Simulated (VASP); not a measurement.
# SiC: deformation potentials

SiC, F-43m (no. 216), 2 atoms in the cell. PBEsol, deformation potentials by finite strains; PAW potentials Si, C (PBE set).

Variation: hydrostatic, xx deformation; Step (strain; for the hydrostatic kind the relative change of volume): 0.01; Strains: hydrostatic, xx.

## Input

INCAR.step1:
```
PREC = Accurate
ENCUT = 520
EDIFF = 1E-8
LREAL = False
LASPH = True
LWAVE = False
LCHARG = False
ALGO = Normal
NELM = 100
ISMEAR = 0
SIGMA = 0.01
EFERMI = MIDGAP
GGA = PS
IBRION = 2
ISIF = 3
NSW = 60
EDIFFG = -0.001
```

INCAR.step2, as INCAR.step1 but for:
```
- IBRION = 2
- ISIF = 3
- NSW = 60
- EDIFFG = -0.001
+ ISYM = 0
+ NBANDS = 12
```

INCAR.step3, as INCAR.step2 but for:
```
- ISYM = 0
+ ICORELEVEL = 1
```

INCAR.step5, as INCAR.step3 but for:
```
- ICORELEVEL = 1
- NBANDS = 12
+ IBRION = 2
+ ISIF = 2
+ NSW = 40
+ EDIFFG = -0.001
```

KPOINTS.step1:
```
k-points
0
Gamma
  12 12 12
```

KPOINTS.step2:
```
k-points
0
Gamma
  14 14 14
```

KPOINTS.step3:
```
k-points
0
Gamma
  9 9 9
```

KPOINTS_OPT:
```
Gamma, valence top, conduction bottom
5
Reciprocal
 0.0000000000  0.0000000000  0.0000000000 1
 0.0000000000  0.0000000000  0.0000000000 1
 0.5000000000  0.5000000000  0.0000000000 1
 0.0000000000  0.5000000000  0.5000000000 1
 0.5000000000  0.0000000000  0.5000000000 1
```

POSCAR.step1:
```
SiC
1.0
    0.0000000000      2.1790000000      2.1790000000
    2.1790000000      0.0000000000      2.1790000000
    2.1790000000      2.1790000000      0.0000000000
Si C
1 1
Direct
    0.0000000000      0.0000000000      0.0000000000
    0.7500000000      0.7500000000      0.7500000000
```

POSCAR.step2:
```
Si C
 1.0000000000000000
     0.0000000000000000    2.1795348249276998    2.1795348249276998
     2.1795348249276998    0.0000000000000000    2.1795348249276998
     2.1795348249276998    2.1795348249276998    0.0000000000000000
 Si  C
   1   1
Direct
  0.0000000000000000  0.0000000000000000 -0.0000000000000000
  0.7500000000000000  0.7500000000000000  0.7500000000000000
```

POSCAR.step3:
```
Si C
 1.0000000000000000
     0.0000000000000000    2.1722818039286977    2.1722818039286977
     2.1722818039286977    0.0000000000000000    2.1722818039286977
     2.1722818039286977    2.1722818039286977    0.0000000000000000
 Si  C
   1   1
Direct
  0.0000000000000000  0.0000000000000000 -0.0000000000000000
  0.7500000000000000  0.7500000000000000  0.7500000000000000
```

POSCAR.step4:
```
Si C
 1.0000000000000000
     0.0000000000000000    2.1868120630027348    2.1868120630027348
     2.1868120630027348    0.0000000000000000    2.1868120630027348
     2.1868120630027348    2.1868120630027348    0.0000000000000000
 Si  C
   1   1
Direct
  0.0000000000000000  0.0000000000000000 -0.0000000000000000
  0.7500000000000001  0.7500000000000001  0.7500000000000000
```

POSCAR.step5:
```
Si C
 1.0000000000000000
     0.0000000000000000    2.1795348249276998    2.1795348249276998
     2.1577394766784228    0.0000000000000000    2.1795348249276998
     2.1577394766784228    2.1795348249276998    0.0000000000000000
 Si  C
   1   1
Direct
  0.0000000000000000  0.0000000000000000  0.0000000000000000
  0.7500000000000001  0.7499999999999999  0.7499999999999999
```

POSCAR.step6:
```
Si C
   1.00000000000000
     0.0000000000000000    2.1795348249276998    2.1795348249276998
     2.1577394766784228    0.0000000000000000    2.1795348249276998
     2.1577394766784228    2.1795348249276998    0.0000000000000000
  Si              C
     1     1
Direct
     0.0000000000000000    0.0000000000000000    0.0000000000000000
     0.7500000000000000    0.7500000000000000    0.7500000000000000
```

POSCAR.step7:
```
Si C
 1.0000000000000000
     0.0000000000000000    2.1795348249276998    2.1795348249276998
     2.2013301731769768    0.0000000000000000    2.1795348249276998
     2.2013301731769768    2.1795348249276998    0.0000000000000000
 Si  C
   1   1
Direct
  0.0000000000000000  0.0000000000000000 -0.0000000000000000
  0.7499999999999998  0.7499999999999999  0.7500000000000002
```

POSCAR.step8:
```
Si C
   1.00000000000000
     0.0000000000000000    2.1795348249276998    2.1795348249276998
     2.2013301731769768    0.0000000000000000    2.1795348249276998
     2.2013301731769768    2.1795348249276998    0.0000000000000000
  Si              C
     1     1
Direct
     0.0000000000000000    0.0000000000000000    0.0000000000000000
     0.7500000000000000    0.7500000000000000    0.7500000000000000
```

Commands (each step's output is kept before the next begins):
```
cat potpaw_PBE.64/Si/POTCAR potpaw_PBE.64/C/POTCAR > POTCAR
cp INCAR.step1 INCAR
cp KPOINTS.step1 KPOINTS
cp POSCAR.step1 POSCAR
mpirun -np 2 vasp_std > vasp.out
cp CONTCAR POSCAR
cp INCAR.step2 INCAR
cp KPOINTS.step2 KPOINTS
cp POSCAR.step2 POSCAR
mpirun -np 2 vasp_std > vasp.out
cp INCAR.step3 INCAR
cp KPOINTS.step3 KPOINTS
cp POSCAR.step3 POSCAR
mpirun -np 2 vasp_std > vasp.out
cp POSCAR.step4 POSCAR
mpirun -np 2 vasp_std > vasp.out
cp INCAR.step5 INCAR
cp POSCAR.step5 POSCAR
mpirun -np 2 vasp_std > vasp.out
cp INCAR.step3 INCAR
cp POSCAR.step6 POSCAR
mpirun -np 2 vasp_std > vasp.out
cp INCAR.step5 INCAR
cp POSCAR.step7 POSCAR
mpirun -np 2 vasp_std > vasp.out
cp INCAR.step3 INCAR
cp POSCAR.step8 POSCAR
mpirun -np 2 vasp_std > vasp.out
```

## Result

- Gap deformation potential per relative change of volume (eV): 0.91
- The same for the direct gap at Gamma per relative change of volume (eV): -11.62
- Gap deformation potential per strain xx, mean over the states that are equal without strain (eV): 0.91

Shift of the valence top, mean over its states that are equal at rest, against the deepest core levels (eV):

| k point | per relative change of volume | per strain xx |
|---|---|---|
| 0.000 0.000 0.000 | 5.51 | 5.51 |

Shift of the conduction bottom, mean over its states that are equal at rest, against the deepest core levels (eV):

| k point | per relative change of volume | per strain xx |
|---|---|---|
| 0.500 0.500 0.000 | 6.42 | 3.38 |
| 0.000 0.500 0.500 | 6.42 | 12.51 |
| 0.500 0.000 0.500 | 6.42 | 3.38 |

Limits: Shifts of single edges take the deepest core levels as the reference, which a strain moves a little too.

VASP 6.6.1 took 68 s on 2 cores (Intel Xeon 6975P-C (Granite Rapids)), a shared host.
